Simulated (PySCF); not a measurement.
Runs of PySCF 2.14.0 on ClH. The cell holds a molecule in a box, 2 atoms: a = 11.000 Å, b = 10.000 Å, c = 10.000 Å, α = 90.00°, β = 90.00°, γ = 90.00°. 

| task | level | frozen core bands | conv_tol | exxdiv | grid for exchange and correlation | three-centre integrals | gap on the mesh (eV) |
| --- | --- | --- | --- | --- | --- | --- | --- |
| excitation energies (Tamm-Dancoff) | PBE0 | 5 | 1e-08 Ha | ewald | Becke, atom-centred | read from an earlier run's file | 10.09 |
| atomic charges | r2SCAN+D3(BJ) | - | 1e-07 Ha | - | Becke, atom-centred | read from an earlier run's file | (a) |
| MP2 correlation energy | HF | 5 | 1e-08 Ha | ewald | - | read from an earlier run's file | 17.52 |
| atomic charges | SOGGA11 | - | 1e-07 Ha | - | Becke, atom-centred | read from an earlier run's file | (b) |
| atomic charges | TPSSh+D3(BJ) | - | 1e-07 Ha | ewald | Becke, atom-centred | read from an earlier run's file | 8.84 |
| atomic charges | X3LYP | - | 1e-07 Ha | ewald | Becke, atom-centred | read from an earlier run's file | 9.59 |
| CCSD(T) correlation energy | HF | 5 | 1e-08 Ha | ewald | - | read from an earlier run's file | 17.52 |
| atomic charges | PBE | - | 1e-07 Ha | - | Becke, atom-centred | - | 7.47 |

Alike in all rows: potentials or basis 6-31g* (all-electron); no spin polarisation; cell as given; k mesh 1 × 1 × 1; smearing fixed.

Q: Estimate the missing entries.

A: (a) 8.28; (b) 6.90.

Caveats: this is a molecule in a periodic box at the Γ point, so its band gap is the HOMO-LUMO gap; the basis of atomic orbitals isn't converged, which shifts pressures, moduli and gaps; the basis is small and the box finite, so much correlation energy is missing and levels can be off by tenths of an eV (some runs); the iterative solver can pass over a root and still report convergence (some runs); these D3(BJ) parameters were fitted with the three-body term, which the run leaves out (some runs).

Time and hardware: 8 timed runs behind this (inputs of 2 atoms) needed 4 to 9.3 s of wall time each (median 5.3 s), on 2 threads of Intel Xeon at 2.5 GHz (Skylake/Cascade Lake). The hosts were shared, so the times are rough.
